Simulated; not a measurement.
The calculation used an electronic-structure code, DFT PBE, scalar-relativistic, plane waves, PAW. All cells share a 420 eV cutoff and Γ-centred k meshes spaced at most about 0.3 Å⁻¹ (2π included). No spin polarisation.

Each guess is relaxed in cell and atoms at zero pressure, on a coarse mesh first where it starts far from rest and then on a converged one. The steps can't lower the symmetry of the start, but it can rise. Energies are static (0 K, no zero-point motion).

Two unrelaxed guesses for Al2GaSb3:

A.

```yaml
crystal:
  lattice:
    - [4.03194, 0.00000, 0.00000]
    - [-2.01597, 3.49176, 0.00000]
    - [0.00000, 0.00000, 19.89903]
  atoms:
    - { symbol: Al, position: [0.66667, 0.33333, 0.16679] }
    - { symbol: Al, position: [0.66667, 0.33333, 0.83346] }
    - { symbol: Al, position: [0.33333, 0.66667, 0.00013] }
    - { symbol: Al, position: [0.33333, 0.66667, 0.33346] }
    - { symbol: Ga, position: [0.66667, 0.33333, 0.50013] }
    - { symbol: Ga, position: [0.33333, 0.66667, 0.66679] }
    - { symbol: Sb, position: [0.66667, 0.33333, 0.29157] }
    - { symbol: Sb, position: [0.66667, 0.33333, 0.62491] }
    - { symbol: Sb, position: [0.66667, 0.33333, 0.95824] }
    - { symbol: Sb, position: [0.33333, 0.66667, 0.12491] }
    - { symbol: Sb, position: [0.33333, 0.66667, 0.45824] }
    - { symbol: Sb, position: [0.33333, 0.66667, 0.79157] }
```

B.

```yaml
crystal:
  lattice:
    - [-2.02095, 2.02095, 8.57415]
    - [2.02095, -2.02095, 8.57415]
    - [2.02095, 2.02095, -8.57415]
  atoms:
    - { symbol: Al, position: [0.58333, 0.08333, 0.50000] }
    - { symbol: Al, position: [0.91667, 0.41667, 0.50000] }
    - { symbol: Ga, position: [0.25000, 0.75000, 0.50000] }
    - { symbol: Sb, position: [0.83333, 0.83333, 0.00000] }
    - { symbol: Sb, position: [0.50000, 0.50000, 0.00000] }
    - { symbol: Sb, position: [0.16667, 0.16667, 0.00000] }
```

Question: Where do they end, and which end is lower?

Answer: B ends lower, by 8 meV/atom. A: P3m1 at 23.3 Å³/atom → P3m1 at 30.1 Å³/atom; B: I-4m2 at 23.3 Å³/atom → I-4m2 at 30.1 Å³/atom. Counting Sb atoms around Al and Ga (those within 1.25 times the shortest such distance or 1.15 times the sum of covalent radii, 1.27 where that leaves under three), the end of A and the end of B both have Al 4, Ga 4. End of A. Conventional cell: a = 4.386 Å, c = 21.672 Å. Al on its first site is surrounded by 4 Sb at 2.69–2.70 Å; around Ga on its first site lie 4 Sb at 2.69–2.70 Å; around Sb on its first site lie 4 Al at 2.69–2.70 Å; 9 more sites not described. End of B. Conventional cell: a = 4.400 Å, c = 18.660 Å. Al has 4 Sb at 2.69–2.70 Å; Ga is surrounded by 4 Sb at 2.69 Å; around Sb on a site of symmetry -4m2 lie 4 Al at 2.70 Å; 1 more site not described.

Ends held by symmetry can be saddle points. Neither end is the lowest form computed: that has Al and Ga ordered on zinc blende sites, space group P3m1 (No. 156) and lies 1 meV/atom below the better end. These runs have no spin–orbit coupling, which can matter for Sb. Some candidate types were left out of the draw beforehand, so a known form may be missing.
